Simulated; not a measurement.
# How much does Ti in Ru(0001), 2x2 scatter?, part 2 of 3

Wanted: the reflection from a plane of defects, Ti in Ru(0001), 2x2, and the resistivity it implies.

unnamed code; plane-wave DFT, PBE, PAW files; ballistic transport by layer matching (Landauer), zero bias; PAW set soft_1 (the session's first sound run).

So far, resistivity per at.% scaled from this dense plane, with the factor 3/4 for isotropic scattering (µΩ cm): step 3 (resistance at ideal sites) 3.53.

## 4. Relaxing the neighbours

The neighbours of the defect are let go while the lead's layers stay on their sites, since a lead must repeat to 0.01 Å.

This step: plane-wave DFT, PBE, PAW files; relaxation with the lead's layers held; PAW set soft_1.

Input file input.yaml:

```yaml
crystal:
  lattice:
    - [5.4116, 0.0, 0.0]
    - [-2.7058, 4.6865830751, 0.0]
    - [0.0, 0.0, 34.2552]
  atoms:
    - { symbol: Ru, position: [0.1666666667, 0.3333333333, 0.03125] }
    - { symbol: Ru, position: [0.1666666667, 0.8333333333, 0.03125] }
    - { symbol: Ru, position: [0.6666666667, 0.3333333333, 0.03125] }
    - { symbol: Ru, position: [0.6666666667, 0.8333333333, 0.03125] }
    - { symbol: Ru, position: [0.3333333333, 0.1666666667, 0.09375] }
    - { symbol: Ru, position: [0.3333333333, 0.6666666667, 0.09375] }
    - { symbol: Ru, position: [0.8333333333, 0.1666666667, 0.09375] }
    - { symbol: Ru, position: [0.8333333333, 0.6666666667, 0.09375] }
    - { symbol: Ru, position: [0.1666666667, 0.3333333333, 0.15625] }
    - { symbol: Ru, position: [0.1666666667, 0.8333333333, 0.15625] }
    - { symbol: Ru, position: [0.6666666667, 0.3333333333, 0.15625] }
    - { symbol: Ru, position: [0.6666666667, 0.8333333333, 0.15625] }
    - { symbol: Ru, position: [0.3333333333, 0.1666666667, 0.21875] }
    - { symbol: Ru, position: [0.3333333333, 0.6666666667, 0.21875] }
    - { symbol: Ru, position: [0.8333333333, 0.1666666667, 0.21875] }
    - { symbol: Ru, position: [0.8333333333, 0.6666666667, 0.21875] }
    - { symbol: Ru, position: [0.1666666667, 0.3333333333, 0.28125] }
    - { symbol: Ru, position: [0.1666666667, 0.8333333333, 0.28125] }
    - { symbol: Ru, position: [0.6666666667, 0.3333333333, 0.28125] }
    - { symbol: Ru, position: [0.6666666667, 0.8333333333, 0.28125] }
    - { symbol: Ru, position: [0.3333333333, 0.1666666667, 0.34375] }
    - { symbol: Ru, position: [0.3333333333, 0.6666666667, 0.34375] }
    - { symbol: Ru, position: [0.8333333333, 0.1666666667, 0.34375] }
    - { symbol: Ru, position: [0.8333333333, 0.6666666667, 0.34375] }
    - { symbol: Ru, position: [0.1666666667, 0.3333333333, 0.40625] }
    - { symbol: Ru, position: [0.1666666667, 0.8333333333, 0.40625] }
    - { symbol: Ru, position: [0.6666666667, 0.3333333333, 0.40625] }
    - { symbol: Ru, position: [0.6666666667, 0.8333333333, 0.40625] }
    - { symbol: Ru, position: [0.3333333333, 0.1666666667, 0.46875] }
    - { symbol: Ru, position: [0.3333333333, 0.6666666667, 0.46875] }
    - { symbol: Ru, position: [0.8333333333, 0.1666666667, 0.46875] }
    - { symbol: Ru, position: [0.8333333333, 0.6666666667, 0.46875] }
    - { symbol: Ti, position: [0.1666666667, 0.3333333333, 0.53125] }
    - { symbol: Ru, position: [0.1666666667, 0.8333333333, 0.53125] }
    - { symbol: Ru, position: [0.6666666667, 0.3333333333, 0.53125] }
    - { symbol: Ru, position: [0.6666666667, 0.8333333333, 0.53125] }
    - { symbol: Ru, position: [0.3333333333, 0.1666666667, 0.59375] }
    - { symbol: Ru, position: [0.3333333333, 0.6666666667, 0.59375] }
    - { symbol: Ru, position: [0.8333333333, 0.1666666667, 0.59375] }
    - { symbol: Ru, position: [0.8333333333, 0.6666666667, 0.59375] }
    - { symbol: Ru, position: [0.1666666667, 0.3333333333, 0.65625] }
    - { symbol: Ru, position: [0.1666666667, 0.8333333333, 0.65625] }
    - { symbol: Ru, position: [0.6666666667, 0.3333333333, 0.65625] }
    - { symbol: Ru, position: [0.6666666667, 0.8333333333, 0.65625] }
    - { symbol: Ru, position: [0.3333333333, 0.1666666667, 0.71875] }
    - { symbol: Ru, position: [0.3333333333, 0.6666666667, 0.71875] }
    - { symbol: Ru, position: [0.8333333333, 0.1666666667, 0.71875] }
    - { symbol: Ru, position: [0.8333333333, 0.6666666667, 0.71875] }
    - { symbol: Ru, position: [0.1666666667, 0.3333333333, 0.78125] }
    - { symbol: Ru, position: [0.1666666667, 0.8333333333, 0.78125] }
    - { symbol: Ru, position: [0.6666666667, 0.3333333333, 0.78125] }
    - { symbol: Ru, position: [0.6666666667, 0.8333333333, 0.78125] }
    - { symbol: Ru, position: [0.3333333333, 0.1666666667, 0.84375] }
    - { symbol: Ru, position: [0.3333333333, 0.6666666667, 0.84375] }
    - { symbol: Ru, position: [0.8333333333, 0.1666666667, 0.84375] }
    - { symbol: Ru, position: [0.8333333333, 0.6666666667, 0.84375] }
    - { symbol: Ru, position: [0.1666666667, 0.3333333333, 0.90625] }
    - { symbol: Ru, position: [0.1666666667, 0.8333333333, 0.90625] }
    - { symbol: Ru, position: [0.6666666667, 0.3333333333, 0.90625] }
    - { symbol: Ru, position: [0.6666666667, 0.8333333333, 0.90625] }
    - { symbol: Ru, position: [0.3333333333, 0.1666666667, 0.96875] }
    - { symbol: Ru, position: [0.3333333333, 0.6666666667, 0.96875] }
    - { symbol: Ru, position: [0.8333333333, 0.1666666667, 0.96875] }
    - { symbol: Ru, position: [0.8333333333, 0.6666666667, 0.96875] }
kpoints:
  mp_grid: { grid: [5, 5, 1] }
hamiltonian:
  xc: pbe
  pseudopotentials: { kind: paw, paw: { folder: soft_1 } }
scf:
  occupations: { method: fermi_dirac, width: 0.1 }
relax:
  f_tol: 0.03
  max_steps: 40
  constraints:
    - { sites: [0, 1, 2, 3, 4, 5, 6, 7, 8, 9, 10, 11, 12, 13, 14, 15, 16, 17, 18, 19, 44, 45, 46, 47, 48, 49, 50, 51, 52, 53, 54, 55, 56, 57, 58, 59, 60, 61, 62, 63] }
```

Command:

```
dft run input.yaml --threads 4 --pin off --max-ram 15360MiB --backend cpu --events-out ev --progress --plain --runs-dir out
```

Numbers of over 12 decimals in the logs are rounded to 6 here.

The program printed:

```text
Warning: crystal.symmetry: narrowed to the stabiliser of the relax constraints — unitary ops 12 → 6; lowered at sites 20, 21, 22, 23, 44, 45, 46, 47 (the operations that carried what is held of a site onto what its image site leaves free; the constrained walk keeps no symmetry that its constraints do not admit)
[...]
Crystal: 64 atoms, lattice volume = 868.777 Å³
Basis set: ecut = 420 eV, 16909 PW (Γ), exchange–correlation on 80×80×480 points (8 copies of the dense FFT grid, shifted against one another)
Bands: 612, of which v1, the nominal top of the filled ones, is band 510 counted from 1 (509 counted from 0)
Symmetry: 6 space group operations
k-points: 5 of 25 (time reversal used)
[...]
SCF iter   1: F=—  HF=-372918.873625 eV  |F-HF|=—  |Δ(HF+E_count)|=         —  Δρ=1.69e-1  dr2=9.14e2  ethr=3.10e-3  ⟨swp⟩=5.0  Hψ=9918  notcnv=0
[...]
SCF iter  10: F=-372861.323700 eV  HF=-372861.323700 eV  |F-HF|=3.77e-7  |Δ(HF+E_count)|=   7.44e-7  Δρ=2.46e-6  dr2=3.99e-7  ethr=2.21e-9  ⟨swp⟩=3.0  Hψ=7636  notcnv=0
SCF 1 converged in 10 iterations: F = -372861.323700 eV  dr2 = 3.99e-7
[...]
relax step   1: F+E_penalty+E_count = -372861.32370002 eV  Δ(F+E_penalty+E_count) = +0.000e0 eV  max|allowed force component| = 4.043e-1 eV/Å  Δτ_max = 0.0000 Å  (10 SCF iters, dr2 threshold 2.25e-5 eV, accepted)
[...]
iter 1 solved again at ethr=1.26e-4 eV; its pass at ethr=3.10e-3 eV (dr2=1.29e0 eV) is discarded
[...]
SCF iter   6: F=-372861.390530 eV  HF=-372861.390530 eV  |F-HF|=6.80e-7  |Δ(HF+E_count)|=   2.03e-6  Δρ=5.74e-6  dr2=8.43e-7  ethr=1.00e-9  ⟨swp⟩=2.0  Hψ=8330  notcnv=0
SCF 2 converged in 6 iterations: F = -372861.390530 eV  dr2 = 8.43e-7
[...]
relax step   2: F+E_penalty+E_count = -372861.39052954 eV  Δ(F+E_penalty+E_count) = -6.683e-2 eV  max|allowed force component| = 1.263e-1 eV/Å  Δτ_max = 0.0497 Å  (6 SCF iters, dr2 threshold 1.02e-5 eV, accepted)
SCF iter   1: F=—  HF=-372861.398957 eV  |F-HF|=—  |Δ(HF+E_count)|=         —  Δρ=1.22e-3  dr2=1.21e-1  ethr=1.17e-4  ⟨swp⟩=5.0  Hψ=6660  notcnv=0  defer=16
[...]
SCF iter   6: F=-372861.398046 eV  HF=-372861.398046 eV  |F-HF|=4.93e-7  |Δ(HF+E_count)|=   3.54e-7  Δρ=2.34e-6  dr2=5.12e-7  ethr=9.78e-11  ⟨swp⟩=2.0  Hψ=8622  notcnv=0
SCF 3 converged in 6 iterations: F = -372861.398046 eV  dr2 = 5.12e-7
relax step   3: F+E_penalty+E_count = -372861.39804578 eV  Δ(F+E_penalty+E_count) = -7.516e-3 eV  max|allowed force component| = 1.363e-2 eV/Å  Δτ_max = 0.0170 Å  (6 SCF iters, dr2 threshold 9.97e-7 eV, accepted)
[...]
SCF iter   7: F=-372861.398046 eV  HF=-372861.398046 eV  |F-HF|=0.00e0  |Δ(HF+E_count)|=  5.82e-11  Δρ=1.78e-9  dr2=3.61e-13  ethr=1.00e-12  ⟨swp⟩=1.0  Hψ=6098  notcnv=0
SCF 4 converged in 7 iterations: F = -372861.398046 eV  dr2 = 3.61e-13
[...]
relax step   4: F+E_penalty+E_count = -372861.39804627 eV  Δ(F+E_penalty+E_count) = -4.933e-7 eV  max|allowed force component| = 1.363e-2 eV/Å  Δτ_max = 0.0000 Å  (7 SCF iters, accepted)
SCF converged after 7 iterations
Free energy (F): -372861.398046 eV
[...]
Internal energy: -372859.401343 eV  (E = F + TS)
E sigma→0 (E₀):  -372860.399695 eV
Entropy (-TS):   -1.996703 eV (-31.198 meV/atom)
Fermi energy:    23.252557 eV
[...]
--- Forces (eV/Å), atoms counted from 1 ---
  atom   1  Ru     0.00000000     0.00000000     0.00245368
  atom   2  Ru     0.00064710     0.00037361     0.00031845
  atom   3  Ru     0.00000000    -0.00074721     0.00031845
  atom   4  Ru    -0.00064710     0.00037361     0.00031845
  atom   5  Ru     0.00000290    -0.00000168    -0.00091306
  atom   6  Ru     0.00000000     0.00000335    -0.00091306
  atom   7  Ru    -0.00000290    -0.00000168    -0.00091306
  atom   8  Ru     0.00000000    -0.00000000     0.02152802
  atom   9  Ru     0.00000000     0.00000000     0.04712243
  atom  10  Ru    -0.00480454    -0.00277390    -0.01480209
  atom  11  Ru     0.00000000     0.00554780    -0.01480209
  atom  12  Ru     0.00480454    -0.00277390    -0.01480209
  atom  13  Ru    -0.00020519     0.00011847    -0.04907271
  atom  14  Ru    -0.00000000    -0.00023693    -0.04907271
  atom  15  Ru     0.00020519     0.00011847    -0.04907271
  atom  16  Ru     0.00000000    -0.00000000     0.03411534
  atom  17  Ru     0.00000000     0.00000000     0.06764602
  atom  18  Ru    -0.02305205    -0.01330911    -0.11058198
  atom  19  Ru    -0.00000000     0.02661821    -0.11058198
  atom  20  Ru     0.02305205    -0.01330911    -0.11058198
  atom  21  Ru    -0.00223314     0.00128930    -0.00647342
  atom  22  Ru     0.00000000    -0.00257861    -0.00647342
  atom  23  Ru     0.00223314     0.00128930    -0.00647342
  atom  24  Ru     0.00000000    -0.00000000    -0.00303445
  atom  25  Ru     0.00000000     0.00000000    -0.00447034
  atom  26  Ru    -0.00802819    -0.00463508    -0.00232205
  atom  27  Ru     0.00000000     0.00927015    -0.00232205
  atom  28  Ru     0.00802819    -0.00463508    -0.00232205
  atom  29  Ru     0.00788865    -0.00455452     0.00060544
  atom  30  Ru     0.00000000     0.00910903     0.00060544
  atom  31  Ru    -0.00788865    -0.00455452     0.00060544
  atom  32  Ru     0.00000000    -0.00000000    -0.01121225
  atom  33  Ti     0.00000000    -0.00000000     0.00233374
  atom  34  Ru     0.01174898     0.00678328     0.00019755
  atom  35  Ru     0.00000000    -0.01356655     0.00019755
  atom  36  Ru    -0.01174898     0.00678328     0.00019755
  atom  37  Ru     0.00973476    -0.00562036    -0.00401765
  atom  38  Ru    -0.00000000     0.01124073    -0.00401765
  atom  39  Ru    -0.00973476    -0.00562036    -0.00401765
  atom  40  Ru    -0.00000000    -0.00000000     0.01275302
[...]
atom  53  Ru     0.00118714    -0.00068540     0.03446819
  atom  54  Ru     0.00000000     0.00137079     0.03446819
  atom  55  Ru    -0.00118714    -0.00068540     0.03446819
  atom  56  Ru    -0.00000000    -0.00000000    -0.03684888
  atom  57  Ru    -0.00000000     0.00000000    -0.04292198
  atom  58  Ru    -0.00494431    -0.00285460     0.00908916
  atom  59  Ru     0.00000000     0.00570919     0.00908916
  atom  60  Ru     0.00494431    -0.00285460     0.00908916
  atom  61  Ru     0.00008918    -0.00005149    -0.00036359
  atom  62  Ru     0.00000000     0.00010298    -0.00036359
  atom  63  Ru    -0.00008918    -0.00005149    -0.00036359
  atom  64  Ru     0.00000000    -0.00000000    -0.01568752
  max |Σ_I F_I| component: 1.73e-6 eV/Å
--- Relaxed structure (4 steps of the walk, 4 accepted, 0 SCFs on fresh bases) ---
  F+E_penalty+E_count = -372861.39804627 eV   max|allowed force component| = 1.363e-2 eV/Å
  atoms:
    - { symbol: Ru, position: [0.166667, 0.333333, 0.03125] }
    - { symbol: Ru, position: [0.166667, 0.833333, 0.03125] }
    - { symbol: Ru, position: [0.666667, 0.333333, 0.03125] }
    - { symbol: Ru, position: [0.666667, 0.833333, 0.03125] }
    - { symbol: Ru, position: [0.333333, 0.166667, 0.093750] }
    - { symbol: Ru, position: [0.333333, 0.666667, 0.093750] }
    - { symbol: Ru, position: [0.833333, 0.166667, 0.093750] }
    - { symbol: Ru, position: [0.833333, 0.666667, 0.093750] }
    - { symbol: Ru, position: [0.166667, 0.333333, 0.15625] }
    - { symbol: Ru, position: [0.166667, 0.833333, 0.15625] }
    - { symbol: Ru, position: [0.666667, 0.333333, 0.15625] }
    - { symbol: Ru, position: [0.666667, 0.833333, 0.15625] }
    - { symbol: Ru, position: [0.333333, 0.166667, 0.218750] }
    - { symbol: Ru, position: [0.333333, 0.666667, 0.218750] }
    - { symbol: Ru, position: [0.833333, 0.166667, 0.218750] }
    - { symbol: Ru, position: [0.833333, 0.666667, 0.218750] }
    - { symbol: Ru, position: [0.166667, 0.333333, 0.28125] }
    - { symbol: Ru, position: [0.166667, 0.833333, 0.28125] }
    - { symbol: Ru, position: [0.666667, 0.333333, 0.28125] }
    - { symbol: Ru, position: [0.666667, 0.833333, 0.28125] }
    - { symbol: Ru, position: [0.332944, 0.167056, 0.343429] }
    - { symbol: Ru, position: [0.332944, 0.665888, 0.343429] }
    - { symbol: Ru, position: [0.834112, 0.167056, 0.343429] }
    - { symbol: Ru, position: [0.833333, 0.666667, 0.343784] }
    - { symbol: Ru, position: [0.166667, 0.333333, 0.406402] }
    - { symbol: Ru, position: [0.164627, 0.832313, 0.405505] }
    - { symbol: Ru, position: [0.667687, 0.335373, 0.405505] }
    - { symbol: Ru, position: [0.667687, 0.832313, 0.405505] }
    - { symbol: Ru, position: [0.333994, 0.166006, 0.467676] }
    - { symbol: Ru, position: [0.333994, 0.667989, 0.467676] }
    - { symbol: Ru, position: [0.832011, 0.166006, 0.467676] }
    - { symbol: Ru, position: [0.833333, 0.666667, 0.469162] }
    - { symbol: Ti, position: [0.166667, 0.333333, 0.531163] }
    - { symbol: Ru, position: [0.163912, 0.831956, 0.531159] }
    - { symbol: Ru, position: [0.668044, 0.336088, 0.531159] }
    - { symbol: Ru, position: [0.668044, 0.831956, 0.531159] }
    - { symbol: Ru, position: [0.334006, 0.165994, 0.594664] }
    - { symbol: Ru, position: [0.334006, 0.668012, 0.594664] }
    - { symbol: Ru, position: [0.831988, 0.165994, 0.594664] }
    - { symbol: Ru, position: [0.833333, 0.666667, 0.593175] }
    - { symbol: Ru, position: [0.166667, 0.333333, 0.655948] }
[...]
- { symbol: Ru, position: [0.333333, 0.166667, 0.84375] }
    - { symbol: Ru, position: [0.333333, 0.666667, 0.84375] }
    - { symbol: Ru, position: [0.833333, 0.166667, 0.84375] }
    - { symbol: Ru, position: [0.833333, 0.666667, 0.84375] }
    - { symbol: Ru, position: [0.166667, 0.333333, 0.906250] }
    - { symbol: Ru, position: [0.166667, 0.833333, 0.906250] }
    - { symbol: Ru, position: [0.666667, 0.333333, 0.906250] }
    - { symbol: Ru, position: [0.666667, 0.833333, 0.906250] }
    - { symbol: Ru, position: [0.333333, 0.166667, 0.96875] }
    - { symbol: Ru, position: [0.333333, 0.666667, 0.96875] }
    - { symbol: Ru, position: [0.833333, 0.166667, 0.96875] }
    - { symbol: Ru, position: [0.833333, 0.666667, 0.96875] }
```

It took 8.2 min on 4 threads of Intel Xeon Platinum 8259CL at 2.50GHz (Skylake/Cascade Lake), shared host; peak memory 8.4 GiB.

Step by step:

```tsv
step	energy less that of the first step (eV)	largest force component (eV/Å)
1	0.0000	0.4043
2	-0.0668	0.1263
3	-0.0743	0.0136
4	-0.0743	0.0136
```

The atoms that moved most (Å):

```tsv
atom	dx	dy	dz	length
Ru29	0.005	-0.003	-0.037	0.037
Ru30	0.000	0.006	-0.037	0.037
Ru31	-0.005	-0.003	-0.037	0.037
Ru38	0.000	0.006	0.031	0.032
Ru37	0.005	-0.003	0.031	0.032
Ru39	-0.005	-0.003	0.031	0.032
Ru27	0.000	0.010	-0.026	0.027
Ru26	-0.008	-0.005	-0.026	0.027
```

This step gave:

- free energy: -372861.3980 eV
- energy at zero smearing: -372860.3997 eV

The largest force component on a free atom ends at 0.014 eV/Å, under the tolerance of 0.03, after 4 steps.

(Part 2 of 3 ends here.)

[Logs are printed without paths, hosts, clocks, repeated set-up lines and the standing remarks that a program may print on its own settings, such as how far it seeks lower states.]

[Hosts, paths, dates, database ids (printed as entryN), source tags and the programs' standing remarks are cut or masked in the printed files.]
